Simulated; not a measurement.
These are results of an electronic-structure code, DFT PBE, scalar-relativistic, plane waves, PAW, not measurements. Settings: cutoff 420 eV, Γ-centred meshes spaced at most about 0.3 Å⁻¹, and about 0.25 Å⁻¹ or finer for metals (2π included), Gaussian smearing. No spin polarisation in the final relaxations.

Temperature and zero-point effects are left out. All come from trial cells, and lower structures may exist.

Task: These unrelaxed guesses for TiTeAs₃ are each relaxed within their symmetry. Order them by the energy at which they end, lowest first.
A.

```
CELL_PARAMETERS angstrom
4.68177 0.00000 0.00000
-2.34088 4.05453 0.00000
0.00000 0.00000 5.77985
ATOMIC_POSITIONS crystal
Ti 0.33333 0.66667 0.50000
Te 0.66667 0.33333 0.00000
As 0.00000 0.00000 0.75525
As 0.00000 0.00000 0.24475
As 0.66667 0.33333 0.50000
```

B.

```
CELL_PARAMETERS angstrom
4.60258 0.00000 0.00000
0.00000 4.60258 0.00000
0.00000 0.00000 4.60258
ATOMIC_POSITIONS crystal
Ti 0.00000 0.00000 0.00000
Te 0.50000 0.50000 0.50000
As 0.50000 0.00000 0.00000
As 0.00000 0.50000 0.00000
As 0.00000 0.00000 0.50000
```

C.

```
CELL_PARAMETERS angstrom
3.17410 0.00000 0.00000
0.00000 4.77164 0.00000
0.00000 0.00000 7.60016
ATOMIC_POSITIONS crystal
Ti 0.50000 0.50000 0.50000
Te 0.50000 0.00000 0.00000
As 0.50000 0.50000 0.78807
As 0.50000 0.50000 0.21193
As 0.00000 0.00000 0.50000
```

D.

```
CELL_PARAMETERS angstrom
4.51231 0.00000 0.00000
0.00000 4.51231 0.00000
0.00000 0.00000 5.00743
ATOMIC_POSITIONS crystal
Ti 0.50000 0.50000 0.32788
Te 0.00000 0.00000 0.79487
As 0.00000 0.50000 0.70218
As 0.50000 0.00000 0.70218
As 0.00000 0.00000 0.20916
```

Result: C (ends in Pmmm, 0 meV/atom), D (ends in P4mm, 97 meV/atom), B (ends in Pm-3m, cubic perovskite type, 230 meV/atom), A (ends in P-6m2, 251 meV/atom).

Spin–orbit coupling, which can matter for Te, is left out. Cells relaxed within their symmetry can be saddle points. Some structure types and database cells were kept out of the candidates from the start, so a known form may be missing.

Time and hardware: 4 of the runs behind this (PBE cell relaxation; inputs of 5 atoms) took 36 s to 13 min of wall time each, on one thread of Arm Neoverse V1. Launch command: `dft run input.yaml --threads 1 --pin off --max-ram 2560MiB --backend cpu --events-out ev --progress --plain --runs-dir out`. The hosts were shared, and the program was a development build.
